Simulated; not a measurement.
GdMg₃ in the AuCu3-type structure

The computed numbers are results of PBE+U (U_eff = 6 eV on Gd 4f), scalar-relativistic (collinear spin) in a plane-wave PAW code at 420 eV, 6×6×3 k-mesh, Gaussian smearing of 0.05 eV; PAW files: the program's generated set soft_2.

```
CELL_PARAMETERS angstrom
4.69705 0.00000 4.69705
0.00000 4.69705 4.69705
0.00000 0.00000 9.39411
ATOMIC_POSITIONS crystal
Gd 0.00000 0.00000 0.00000
Mg 0.00000 0.50000 0.00000
Mg 0.50000 0.50000 0.50000
Mg 0.50000 0.00000 0.00000
Gd 0.00000 0.00000 0.50000
Mg 0.00000 0.50000 0.50000
Mg 0.50000 0.50000 0.00000
Mg 0.50000 0.00000 0.50000
```

The start was a prototype's sites filled with these elements. The Crystallography Open Database lists the compound in space group Fm-3m, so this is a trial structure.

Magnetic state: antiferromagnetic, site spin moments Gd 7.54, -7.54 μB.

The cell is relaxed to zero pressure at this level.

The cell has space group Pm-3m (read at 0.01 Å). In it the stress is -0.02, -0.02, -0.02, 0.00, 0.00, 0.00 GPa and the largest force component 0.000 eV/Å. Each change below starts from this cell, without further relaxation. Stress is in GPa, positive in compression, in the order xx, yy, zz, yz, xz, xy; energies are counted from the cell above and are free energies with the smearing's entropy, which match forces and stress in a metal.

Task: What happens when atom 3 (Mg) is moved by 0.05 Å along z?

Result: The energy changes by 2.5 meV per cell, and the force on it along the shift is -0.101 eV/Å (−F/u = 2.01 eV/Å²). Stress: -0.01, -0.01, -0.01, 0.00, 0.00, 0.00.
```
atom  Fx (eV/Å)      Fy      Fz
 Gd1      0.000   0.000   0.013
 Mg2     -0.026   0.000   0.019
 Mg3      0.000   0.000  -0.101
 Mg4      0.000  -0.026   0.019
 Gd5      0.000   0.000   0.013
 Mg6      0.026   0.000   0.019
 Mg7      0.000   0.000  -0.001
 Mg8      0.000   0.026   0.019
```
In a harmonic crystal the energy would rise by −½F·u = ½ × 2.01 × 0.05² eV = 2.5 meV, which matches.

Task: What stress follows from an engineering strain of 2 % in xx, atoms carried along?

Result: -0.95, -0.67, -0.67, 0.00, 0.00, 0.00 GPa; the energy changes by 12.2 meV per cell.
The change of the stress over the strain gives a clamped-atom stiffness of about 46 GPa for this component, a secant value that lies under the elastic constant in tension and over it in compression, by several per cent for each per cent of strain.
In a harmonic crystal the energy would rise by V(½Cε² − σ₀ε), with σ₀ the stress of the unstrained cell, = 12.5 meV, which matches.

Scalar-relativistic only: spin–orbit splittings of the heavy atoms' levels are missing. The run wasn't fully tested for a lower electronic state. Site moments are of spin, integrated over atomic spheres.

Time and hardware: 3 timed runs behind this (inputs of 8 atoms) needed 21 s to 3.5 min of wall time each, on 2 threads of Arm Neoverse V2. Launch command: `dft run input.yaml --threads 2 --pin off --max-ram 2662MiB --backend cpu --events-out ev --progress --plain --runs-dir out`. The hosts were shared with other jobs. The program was a development build.
